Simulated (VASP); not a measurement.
Set up this calculation in VASP 6.6.1, as the native input.

| Item | Value |
| --- | --- |
| Task | single point |
| Functional | r2SCAN |
| Potentials or basis | VASP PAW PBE potentials, release 64 (Cs_sv, I) |
| Cutoff | 520 eV |
| k mesh | 6 × 6 × 6 |
| Occupations | gaussian, width 0.01 eV |
| Spin | no spin polarisation |
| Dipole correction | no |
| Further INCAR settings | ALGO = Normal; EDIFF = 1e-06; NBANDS = 15 |

CsI:

```
CELL_PARAMETERS angstrom
0.03555 4.40658 4.40658
4.40658 0.03555 4.40658
4.40658 4.40658 0.03555
ATOMIC_POSITIONS crystal
Cs 0.00088 0.00088 0.00088
I 0.24912 0.24912 0.24912
```

The cell was built by a generator and needn't be a form met in nature.

The cell isn't the ideal one: shear_111 strain +1.2%.

One way to write it, as run:

POSCAR

```
CsI
1.0
    0.0355510028      4.4065759357      4.4065759357
    4.4065759357      0.0355510028      4.4065759357
    4.4065759357      4.4065759357      0.0355510028
Cs I
1 1
Direct
    0.0008787554      0.0008787554      0.0008787554
    0.2491212446      0.2491212446      0.2491212446
```

INCAR.step1

```
SYSTEM = CsI
  ALGO = Normal
  EDIFF = 1E-4
  ENCUT = 520
  GGA = PE
  ISMEAR = 0
  LASPH = .TRUE.
  LCHARG = .FALSE.
  LREAL = .FALSE.
  LWAVE = .TRUE.
  NBANDS = 15
  NELM = 100
  PREC = Accurate
  SIGMA = 0.01
```

INCAR.step2

```
SYSTEM = CsI
  ALGO = Normal
  EDIFF = 1E-6
  ENCUT = 520
  ISIF = 2
  ISMEAR = 0
  ISTART = 1
  LASPH = .TRUE.
  LCHARG = .FALSE.
  LMIXTAU = .TRUE.
  LREAL = .FALSE.
  LWAVE = .FALSE.
  METAGGA = R2SCAN
  NBANDS = 15
  NELM = 100
  PREC = Accurate
  SIGMA = 0.01
```

KPOINTS

```
k-points
0
G
  6 6 6
  0 0 0
```

Potentials or basis: VASP PAW PBE potentials, release 64 (Cs_sv, I).

Launch:

```bash
$ cat potpaw_PBE.64/Cs_sv/POTCAR potpaw_PBE.64/I/POTCAR > POTCAR
$ cp INCAR.step1 INCAR
$ mpirun -np 1 vasp_std > vasp.out
$ cp INCAR.step2 INCAR
$ mpirun -np 1 vasp_std > vasp.out
```

It gave:

- Pressure: -0.1 GPa
- Band gap on the k mesh: 4.27 eV, indirect (least direct gap 4.38 eV)

Caveat: the PAW data sets were made with another functional, which shifts forces and pressure a little; spin-orbit coupling is left out, which moves the levels of the heavy elements.

Run time: 5.8 min on 1 thread of Intel(R) Xeon(R) Platinum 8488C (Sapphire Rapids), with other jobs on the host, peak memory 0.4 GiB.
